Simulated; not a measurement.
**Relaxing an invented Cd₃O structure**

All numbers below come from DFT PBE, scalar-relativistic, plane waves, PAW. Cutoff 420 eV, Gaussian smearing, Γ-centred meshes. Cell and atoms relax first on a coarse mesh, the cell is then made exact in the group found at 0.06 to 0.08 Å, and last on a converged mesh; the steps can't lower the symmetry of their start. No spin polarisation.

The guess for Cd₃O was made by a generator: species swapped into a database cell of Pd3S (Cmcm, No. 63), with Cd on the Pd sites and O on the S sites. Lengths were set from tabulated atomic sizes, so they are only a guess.

```xyz
8
Lattice="3.9038 -2.8346 0.0000 3.9038 2.8346 0.0000 0.0000 0.0000 6.7984" Properties=species:S:1:pos:R:3 pbc="T T T"
Cd    2.3833   -0.8736    5.0988
Cd    5.4242   -0.8736    5.0988
Cd    0.0000    0.0000    0.0000
Cd    0.0000    0.0000    3.3992
Cd    2.3833    0.8736    1.6996
Cd    5.4242    0.8736    1.6996
O     3.9038   -1.0867    1.6996
O     3.9038    1.0867    5.0988
```

Formation energies are uncorrected and refer to the elements' standard structures at the same level (O₂ as a molecule).

Question: What does it relax into?

Answer: The symmetry stays Cmcm (No. 63). The volume per atom grows by 7.8 %, from 18.8 to 20.3 Å³. The shortest distance goes from 2.44 Å (Cd–O) to 2.21 Å (Cd–O). Conventional cell: a = 10.142 Å, b = 5.081 Å, c = 6.296 Å. Cd on a site of symmetry m has 1 O at 2.26 Å, 2 Cd at 2.90 Å and 4 Cd at 3.22–3.26 Å; around Cd on a site of symmetry 2/m lie 2 O at 2.21 Å, 6 Cd at 3.15–3.26 Å and 8 Cd at 3.62–3.76 Å; O has 4 Cd at 2.21–2.26 Å.

```xyz
8
Lattice="5.0709 -2.5404 0.0000 5.0709 2.5404 0.0000 0.0000 0.0000 6.2960" Properties=species:S:1:pos:R:3 pbc="T T T"
Cd    3.2390   -0.3438    4.7220
Cd    6.9028   -0.3438    4.7220
Cd    0.0000    0.0000    0.0000
Cd    0.0000    0.0000    3.1480
Cd    3.2390    0.3438    1.5740
Cd    6.9028    0.3438    1.5740
O     5.0709   -0.9874    1.5740
O     5.0709    0.9874    4.7220
```

Question: How does it come out in energy, and is it a metal?

Answer:

| Quantity | Value |
| --- | --- |
| Formation energy | −0.30 eV/atom |
| Gap on the 8×8×6 mesh of the 8-atom cell | 0 eV (a metal) |

The last run used Gaussian smearing of 0.10 eV. A structure relaxed within its symmetry needn't be a true minimum. Another cell of the same search, in P6_3/mcm, lies 92 meV/atom lower, so this cell isn't the stable form at this level.

Wall time of the runs with 8 atoms in the input, where recorded: PBE single point (2 runs), 54 to 67 s each; PBE cell relaxation (3 runs), 85 s to 6.2 min each. They ran on one thread of AMD EPYC 7R43 (Zen 3). Launch command: `dft run input.yaml --threads 1 --pin off --max-ram 2560MiB --backend cpu --events-out ev --progress --plain --runs-dir out`. The times give a sense of scale, and aren't a controlled comparison. The hosts were shared, and the program was a development build.
